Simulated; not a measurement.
Level of theory: DFT PBE, scalar-relativistic, plane waves, PAW. All cells share a 420 eV cutoff and Γ-centred k meshes spaced about 0.3 Å⁻¹ or finer (0.25 for metals, 2π included). No spin polarisation.

These are static total energies at zero pressure.

Compare these two cells of Sn5GeN2, each relaxed at this level.

A. Space group P-3m1 (No. 164), trigonal, a = 3.354 Å, c = 17.428 Å. Around Sn on a site of symmetry -3m lie 6 N at 2.76 Å; Sn on a site of symmetry 3m is surrounded by 3 N at 2.25 Å, 6 Sn at 3.35 Å and 6 Sn at 3.66–3.72 Å; Sn on a second site of symmetry 3m is surrounded by 3 Ge at 3.10 Å, 6 Sn at 3.35 Å and 3 Sn at 3.72 Å; around Ge lie 6 Sn at 3.10 Å and 6 Ge at 3.35 Å; N is surrounded by 3 Sn at 2.25 Å and 3 Sn at 2.76 Å.

B. Space group I4/m (No. 87), tetragonal, a = 7.839 Å, c = 5.906 Å. Sn on a site of symmetry m has 2 N at 2.21 Å, 1 Ge at 2.92 Å and 1 Sn at 3.07 Å; Sn on a site of symmetry 4/m has 2 Ge at 2.95 Å and 4 Sn at 3.07 Å; Ge has 6 Sn at 2.92–2.95 Å; around N lie 4 Sn at 2.21 Å.

Question: Which would you expect to be lower, and how large is the difference?

Answer: B is lower, by 197 meV/atom. A has space group P-3m1 (No. 164), 21.2 Å³/atom and no gap on its mesh; B has space group I4/m (No. 87), 22.7 Å³/atom and no gap. Counting Ge or N atoms around Sn (for each partner element, those within 1.25 times its shortest distance or 1.15 times the sum of covalent radii, where it is the nearest in units of that sum or under 1.3; the shortest distance is added where it exceeds 1.18 times the sum of covalent radii; a slash parts the counts of unlike sites), A has Sn 3/3 from 3.1 Å/6 from 2.8 Å and B has Sn 2/3. Even the lower one lies +0.16 eV/atom against the reference forms of the elements (uncorrected), so neither is stable at this level. Both come from trial cells of a structure search.

No dispersion correction is applied, so the spacing and binding between layers, chains or molecules are poorly described (P-3m1), and this can change margins and order among such cells. The zero gap of I4/m may come from the functional, which often closes small gaps. With atoms moved at random, B came back. A had no clear such test and can be a saddle point.

Of two of the runs behind this (PBE cell relaxation; inputs of 8 atoms), the shorter took 3.2 min of wall time and the longer 3.7 min, on one thread of Arm Neoverse V2. Launch command: `dft run input.yaml --threads 1 --pin off --max-ram 2560MiB --backend cpu --events-out ev --progress --plain --runs-dir out`. The hosts were shared with other jobs. The program was a development build.
